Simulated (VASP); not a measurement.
# CrO2 in VASP: single point with PBE

Aim: the single point of CrO2 with PBE.

Everything below comes from runs of VASP 6.6.1. Logs are shortened: lines on timing, memory, paths and dates and some standing lists are left out, and cuts for length are marked.

### 1 The structure

The cell holds a slab with vacuum, 3 atoms: a = 2.727 Å, b = 2.727 Å, c = 28.467 Å, α = 90.00°, β = 90.00°, γ = 120.00°.

The cell was built by a generator and needn't be a form met in nature.

### 2 Single point, PBE

INCAR

```
SYSTEM = CrO2
PREC = Accurate
ENCUT = 520
EDIFF = 1E-6
ISMEAR = -1
SIGMA = 0.02
LREAL = .False.
LASPH = .True.
NELM = 100
ALGO = Normal
ISIF = 2
LWAVE = .False.
LCHARG = .False.
LDIPOL = .True.
IDIPOL = 3
DIPOL = 0.5 0.5 0.316
GGA = PE
NBANDS = 19
```

KPOINTS

```
Automatic mesh
0
Gamma
  9 9 1
  0 0 0
```

POSCAR

```
CrO2
1.0
    2.7271513528      0.0000000000      0.0000000000
   -1.3635756764      2.3617823515      0.0000000000
    0.0000000000      0.0000000000     28.4669744872
Cr O
1 2
Direct
    0.0000000000      0.0000000000      0.3161558319
    0.3333333333      0.6666666667      0.3531182512
    0.6666666667      0.3333333333      0.2791934126
```

Potentials or basis: VASP PAW PBE potentials, release 64 (Cr_pv, O).

Run with:

```sh
> cat potpaw_PBE.64/Cr_pv/POTCAR potpaw_PBE.64/O/POTCAR > POTCAR
> mpirun -np 1 vasp_std > vasp.out
```

OUTCAR:

```text
SYSTEM = CrO2
   PREC = Accurate
   ENCUT = 520
   EDIFF = 1E-6
   ISMEAR = -1
   LREAL = .False.
   LASPH = .True.
   NELM = 100
   ISIF = 2
   GGA = PE

 ion  position               nearest neighbor table
   1  0.000  0.000  0.316-   3 1.89   2 1.89   3 1.89   2 1.89   3 1.89   2 1.89
   2  0.333  0.667  0.353-   1 1.89   1 1.89   1 1.89
   3  0.667  0.333  0.279-   1 1.89   1 1.89   1 1.89

  LATTYP: Found a hexagonal cell.
 ALAT       =     2.7271513528
 C/A-ratio  =    10.4383551936

  Lattice vectors:

 A1 = (   2.7271513528,   0.0000000000,   0.0000000000)
 A2 = (  -1.3635756764,   2.3617823515,   0.0000000000)
 A3 = (   0.0000000000,   0.0000000000,  28.4669744872)

Analysis of symmetry for initial positions (statically):
=====================================================================
 Subroutine PRICEL returns:
 Original cell was already a primitive cell.

 Routine SETGRP: Setting up the symmetry group for a
 hexagonal supercell.

 Subroutine GETGRP returns: Found 12 space group operations
 (whereof  6 operations were pure point group operations)
 out of a pool of 24 trial point group operations.

The static configuration has the point symmetry C_3v.
 The point group associated with its full space group is D_3d.

Analysis of symmetry for dynamics (positions and initial velocities):
=====================================================================
 Subroutine PRICEL returns:
 Original cell was already a primitive cell.

 Routine SETGRP: Setting up the symmetry group for a
 hexagonal supercell.

 Subroutine GETGRP returns: Found 12 space group operations
 (whereof  6 operations were pure point group operations)
 out of a pool of 24 trial point group operations.

The dynamic configuration has the point symmetry C_3v.
 The point group associated with its full space group is D_3d.

 Subroutine INISYM returns: Found 12 space group operations
 (whereof  6 operations are pure point group operations),
 and found     1 'primitive' translations

----------------------------------------------------------------------------------------

                                     Primitive cell

  volume of cell :     183.3540

  direct lattice vectors                    reciprocal lattice vectors
     2.727151353  0.000000000  0.000000000     0.366682986  0.211704520  0.000000000
    -1.363575676  2.361782352  0.000000000     0.000000000  0.423409041  0.000000000
     0.000000000  0.000000000 28.466974487     0.000000000  0.000000000  0.035128426

  length of vectors
     2.727151353  2.727151353 28.466974487     0.423409041  0.423409041  0.035128426

  position of ions in fractional coordinates (direct lattice)
     0.000000000  0.000000000  0.316155832
     0.333333333  0.666666667  0.353118251
     0.666666667  0.333333333  0.279193413

  ion indices of the primitive-cell ions
   primitive index   ion index
                 1           1
                 2           2
                 3           3

----------------------------------------------------------------------------------------

 KPOINTS: Automatic mesh

Automatic generation of k-mesh.
 Grid dimensions read from file:
 generate k-points for:    9    9    1

 Generating k-lattice:

  Cartesian coordinates                     Fractional coordinates (reciprocal lattice)
     0.040742554  0.023522724  0.000000000     0.111111111 -0.000000000  0.000000000
     0.000000000  0.047045449  0.000000000     0.000000000  0.111111111  0.000000000
     0.000000000  0.000000000  0.035128426     0.000000000  0.000000000  1.000000000

  Length of vectors
     0.047045449  0.047045449  0.035128426

  Shift w.r.t. Gamma in fractional coordinates (k-lattice)
     0.000000000  0.000000000  0.000000000

 Subroutine IBZKPT returns following result:
 ===========================================

 Found     12 irreducible k-points:

 Following reciprocal coordinates:
            Coordinates               Weight
  0.000000  0.000000  0.000000      1.000000
  0.111111  0.000000  0.000000      6.000000
  0.222222  0.000000  0.000000      6.000000
  0.333333  0.000000  0.000000      6.000000
  0.444444  0.000000  0.000000      6.000000
  0.111111  0.111111  0.000000      6.000000
  0.222222  0.111111  0.000000     12.000000
  0.333333  0.111111  0.000000     12.000000
  0.444444  0.111111  0.000000      6.000000
  0.222222  0.222222  0.000000      6.000000
  0.333333  0.222222  0.000000     12.000000
  0.333333  0.333333  0.000000      2.000000
   k-points           NKPTS =     12   k-points in BZ     NKDIM =     12   number of bands    NBANDS=     19
   number of dos      NEDOS =    301   number of ions     NIONS =      3
   total plane-waves  NPLWV =  86400
   dimension x,y,z NGX =    20 NGY =   20 NGZ =  216
   dimension x,y,z NGXF=    40 NGYF=   40 NGZF=  432
   ions per type =               1   2
   NGX,Y,Z   is equivalent  to a cutoff of  12.19, 12.19, 12.61 a.u.
   NGXF,Y,Z  is equivalent  to a cutoff of  24.38, 24.38, 25.23 a.u.
 SYSTEM =  CrO2
   PREC   = accura    normal or accurate (medium, high low for compatibility)
   ISTART =      0    job   : 0-new  1-cont  2-samecut
   ICHARG =      2    charge: 1-file 2-atom 10-const
   ISPIN  =      1    spin polarized calculation?
   LNONCOLLINEAR =      F non collinear calculations
   LSORBIT =      F    spin-orbit coupling
   LASPH  =      T    aspherical Exc in radial PAW
   ENCUT  =  520.0 eV  38.22 Ry    6.18 a.u.   5.07  5.07 52.93*2*pi/ulx,y,z
   NELM   =    100;   NELMIN=  2; NELMDL= -5     # of ELM steps
   EDIFF  = 0.1E-05   stopping-criterion for ELM
   LREAL  =      F    real-space projection
   EDIFFG = 0.1E-04   stopping-criterion for IOM
   NSW    =      0    number of steps for IOM
   IBRION =     -1    ionic relax: 0-MD 1-quasi-New 2-CG
   NFREE  =      0    steps in history (QN), initial steepest desc. (CG)
   ISIF   =      2    stress and relaxation
   ISYM   =      2    0-nonsym 1-usesym 2-fastsym
   POTIM  = 0.5000    time-step for ionic-motion
   TEBEG  =    0.0;   TEEND  =   0.0 temperature during run
   PSTRESS=    0.0 pullay stress
   NELECT =      24.0000    total number of electrons
   NUPDOWN=      -1.0000    fix difference up-down
   EMIN   =  10.00;   EMAX   =-10.00  energy-range for DOS
   EFERMI =   0.00;   METHOD = LEGACY
   ISMEAR =    -1;   SIGMA  =   0.02  broadening in eV -4-tet -1-fermi 0-gaus
   EFERMI_NEDOS =   21; number of points for ismear=-14 and -15
   IALGO  =     38    algorithm
   IMIX   =      4    mixing-type and parameters
     AMIX     =   0.40;   BMIX     =  1.00
     AMIX_MAG =   1.60;   BMIX_MAG =  1.00
  volume/ion in A,a.u.               =      61.12       412.44
  Fermi-wavevector in a.u.,A,eV,Ry     =   0.831218  1.570775  9.400590  0.690924
  Thomas-Fermi vector in A             =   1.944068
   LORBIT       =      0    0 simple, 1 ext, 2 COOP (PROOUT), +10 PAW based schemes
   GGA     = PE    functional components
   LHFCALC =     F    Hartree Fock is set to
   AEXX    =    0.0000 exact exchange contribution
   IVDW    =     0    specifies the selected vdW correction
   LEPSILON=     F    determine dielectric tensor
   LRPA    =     F    only Hartree local field effects (RPA)
 non-spin polarized calculation
  energy-cutoff  :      520.00
  volume of cell :      183.35
 maximum number of plane-waves:      4979
   NGX = 11   NGY = 11   NGZ =105

 dipolmoment           0.000000      0.000000     -0.000012 electrons x Angstroem

 number of electron      23.9999996 magnetization

 dipolmoment           0.000000      0.000000      0.000003 electrons x Angstroem

 Free energy of the ion-electron system (eV)
  ---------------------------------------------------
  ext. energy  EPLUGINS =         0.00000000
  ---------------------------------------------------
  free energy    TOTEN  =       -24.10532044 eV

  energy without entropy =      -24.09681538  energy(sigma->0) =      -24.10106791

 E-fermi :  -5.0418     XC(G=0):  -2.1989

 val. band max:       -5.0462998232   @ k =   0.1111   0.1111   0.0000
 cond. band min:      -5.0321625022   @ k =   0.2222   0.2222   0.0000
 fundamental gap:      0.0141373210
 Fermi energy:        -5.0418335003

 k-point     1 :       0.0000    0.0000    0.0000
  band No.  band energies     occupation
      1     -49.2825      2.00000
      2     -49.2825      2.00000
      3     -49.1524      2.00000
      4     -25.2854      2.00000
      5     -23.4700      2.00000
      6     -11.5893      2.00000
[... 11 lines left out ...]
     18       1.3624      0.00000
     19       1.6924      0.00000

 k-point     2 :       0.1111    0.0000    0.0000
  band No.  band energies     occupation
      1     -49.3351      2.00000
      2     -49.2937      2.00000
      3     -49.1417      2.00000
      4     -25.1024      2.00000
      5     -23.4971      2.00000
      6     -11.3671      2.00000
[... 11 lines left out ...]
     18       1.7460      0.00000
     19       2.0244      0.00000

 k-point     3 :       0.2222    0.0000    0.0000
  band No.  band energies     occupation
      1     -49.4665      2.00000
      2     -49.3218      2.00000
      3     -49.1145      2.00000
      4     -24.6283      2.00000
      5     -23.5601      2.00000
      6     -11.3336      2.00000
[... 11 lines left out ...]
     18       2.7807      0.00000
     19       2.9781      0.00000

 k-point     4 :       0.3333    0.0000    0.0000
  band No.  band energies     occupation
      1     -49.6131      2.00000
      2     -49.3537      2.00000
      3     -49.0834      2.00000
      4     -24.1186      2.00000
      5     -23.5618      2.00000
      6     -11.6679      2.00000
[... 143 lines left out ...]
     18       5.3432      0.00000
     19       5.3711      0.00000

 k-point    11 :       0.3333    0.2222    0.0000
  band No.  band energies     occupation
      1     -49.6504      2.00000
      2     -49.4844      2.00000
      3     -49.0543      2.00000
      4     -23.6935      2.00000
      5     -23.4757      2.00000
      6     -11.6306      2.00000
[... 11 lines left out ...]
     18       7.1745      0.00000
     19       7.4449      0.00000

 k-point    12 :       0.3333    0.3333    0.0000
  band No.  band energies     occupation
      1     -49.5831      2.00000
      2     -49.5831      2.00000
      3     -49.0490      2.00000
      4     -23.5371      2.00000
      5     -23.5371      2.00000
      6     -11.2763      2.00000
[... 11 lines left out ...]
     18       9.1078      0.00000
     19       9.1078      0.00000

------------------------ aborting loop because EDIFF is reached ----------------------------------------

 vacuum level on the upper side and lower side of the slab       (xc-potential included)        -0.009        -0.009

  FORCE on cell =-STRESS in cart. coord.  units (eV):
  Direction    XX          YY          ZZ          XY          YZ          ZX
  --------------------------------------------------------------------------------------
  -------------------------------------------------------------------------------------
  Total        1.3918584      1.3918584      1.0526757     -0.0000000      0.0000000      0.0000000
  in kB       12.1622856     12.1622856      9.1984521     -0.0000000      0.0000000      0.0000000
  external PRESSURE =      11.1743411 kB  Pullay stress =       0.0000000 kB

 VOLUME and BASIS-vectors are now :
 -----------------------------------------------------------------------------
  energy-cutoff  :      520.00
  volume of cell :      183.35
      direct lattice vectors                 reciprocal lattice vectors
     2.727151353  0.000000000  0.000000000     0.366682986  0.211704520  0.000000000
    -1.363575676  2.361782352  0.000000000     0.000000000  0.423409041  0.000000000
     0.000000000  0.000000000 28.466974487     0.000000000  0.000000000  0.035128426

 POSITION                                       TOTAL-FORCE (eV/Angst)
 -----------------------------------------------------------------------------------
      0.00000      0.00000      9.00000        -0.000000     -0.000000     -0.000000
     -0.00000      1.57452     10.05221         0.000000     -0.000000      0.524640
      1.36358      0.78726      7.94779        -0.000000      0.000000     -0.524640
 -----------------------------------------------------------------------------------
    total drift:                               -0.000000      0.000000     -0.000069

  FREE ENERGIE OF THE ION-ELECTRON SYSTEM (eV)
  ---------------------------------------------------
  free  energy   TOTEN  =       -24.1053204433 eV

  energy  without entropy=      -24.0968153750  energy(sigma->0) =      -24.10106791

 vacuum level on the upper side and lower side of the slab         1.955         1.955
```

It took 36 s on 1 thread of AMD EPYC 9R45 (Zen 5), shared host; peak memory 0.25 GiB.

What came out:

```
Free energy            : -24.1053 eV
Largest force          : 0.525 eV/Å
Band gap on the k mesh : none (metal or under the smearing width)
```

Forces on the atoms (eV/Å):
```
Cr   0.000  0.000  0.000
O    0.000  0.000  0.525
O    0.000  0.000 -0.525
```

Levels at points of the mesh, in eV from the Fermi level:
```
           k point  band 9  band 10  band 11  band 12  band 13  band 14  band 15  band 16
(0.00, 0.00, 0.00)   -2.84    -1.91    -1.91    -0.73    -0.73     0.88     3.47     3.47
```

Caveat: the run has no spin polarisation; semilocal functionals often make such compounds metallic where correlation or magnetic order opens a gap, which also shifts bond lengths.
